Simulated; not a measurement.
All numbers below come from DFT PBE, scalar-relativistic, plane waves, PAW. Settings: cutoff 420 eV, Γ-centred meshes spaced at most about 0.3 Å⁻¹, and about 0.25 Å⁻¹ or finer for metals (2π included), Gaussian smearing. No spin polarisation in the final relaxations.

Each of these unrelaxed guesses is relaxed in cell and atoms within its symmetry. A guess keeps its type if space group and coordination stay and the shape of the cell changes little (axis ratios within about 15 %, angles within 6°); the volume may change.

1. Ga2GeTeSe

```
Ga Ge Te Se
1.0
     4.96062    0.00000    0.00000
     0.00000    4.96062    0.00000
     0.00000    0.00000    4.81562
Ga Ge Te Se
2 1 1 1
Direct
  0.00000 0.50000 0.50000
  0.50000 0.00000 0.50000
  0.50000 0.50000 0.00000
  0.00000 0.00000 0.00000
  0.50000 0.50000 0.50000
```

2. PdPtSe2

```
Pd Pt Se
1.0
     3.82847    0.00000    0.00000
     0.00000    3.82847    0.00000
     0.00000    0.00000    5.40420
Pd Pt Se
1 1 2
Cartesian
  0.0000 0.0000 0.0000
  1.9142 1.9142 2.7021
  0.0000 0.0000 2.7021
  1.9142 1.9142 0.0000
```

3. Al2Ga3As5

```
Al Ga As
1.0
    -1.93913    1.93913   13.71175
     1.93913   -1.93913   13.71175
     1.93913    1.93913  -13.71175
Al Ga As
2 3 5
Cartesian
  0.0000 0.0000 24.6811
  0.0000 0.0000 2.7423
  0.0000 0.0000 13.7117
  0.0000 0.0000 19.1964
  0.0000 0.0000 8.2270
  1.9391 0.0000 12.3406
  1.9391 0.0000 1.3712
  0.0000 1.9391 4.1135
  1.9391 0.0000 6.8559
  0.0000 1.9391 9.5982
```

4. ScB2Sb3

```
Sc B Sb
1.0
     3.50436    0.00000    0.00000
     0.00000    3.50436    0.00000
     0.00000    0.00000   12.23326
Sc B Sb
1 2 3
Direct
  0.50000 0.50000 0.15158
  0.00000 0.00000 0.02411
  0.50000 0.50000 0.49128
  0.00000 0.00000 0.65145
  0.00000 0.00000 0.32937
  0.50000 0.50000 0.85221
```

Task: Which guesses survive the relaxation?

Result: Guesses 1, 2 and 3 keep their type.

```tsv
guess	kept	start group	end group	V start (Å³/atom)	V end	b/a and c/a, end over start	nearest neighbours start	nearest neighbours end
1	yes	P4/mmm	P4/mmm	23.7	29.2	1.00, 1.03	Ga 2, Ge 2, Se 6, Te 12	Ga 2, Ge 2, Se 6, Te 12
2	yes	P4/mmm	P4/mmm	19.8	18.5	1.00, 1.00	Pd 6, Pt 6, Se 6	Pd 6, Pt 6, Se 6
3	yes	I-4m2	I-4m2	20.6	23.6	1.00, 1.00	Al 4, As 4, Ga 4	Al 4, As 4, Ga 4
4	no	P4mm	P4mm	25.0	19.6	1.00, 0.88	B 8/12, Sb 12/13, Sc 8	B 5/8, Sb 4/5, Sc 9
```

Neighbours count within 15 % of an atom's shortest distance; end groups are read at 0.02 Å (0.05 Å in metals).

These runs have no spin–orbit coupling, which can matter for Pt, Sb and Te. Cells relaxed within their symmetry can be saddle points.

In counts of neighbours, a slash parts the counts of unlike sites.

Time and hardware: 4 of the runs behind this (PBE cell relaxation; inputs of 4 to 10 atoms) took 2.7 to 3.9 min of wall time each, on 1 to 4 threads of various Arm Neoverse and Intel Xeon processors. Launch command of the longest: `dft run input.yaml --threads 4 --pin off --max-ram 8192MiB --backend cpu --events-out ev --progress --plain --runs-dir out`. The hosts were shared, so the times are rough. The program was a development build.
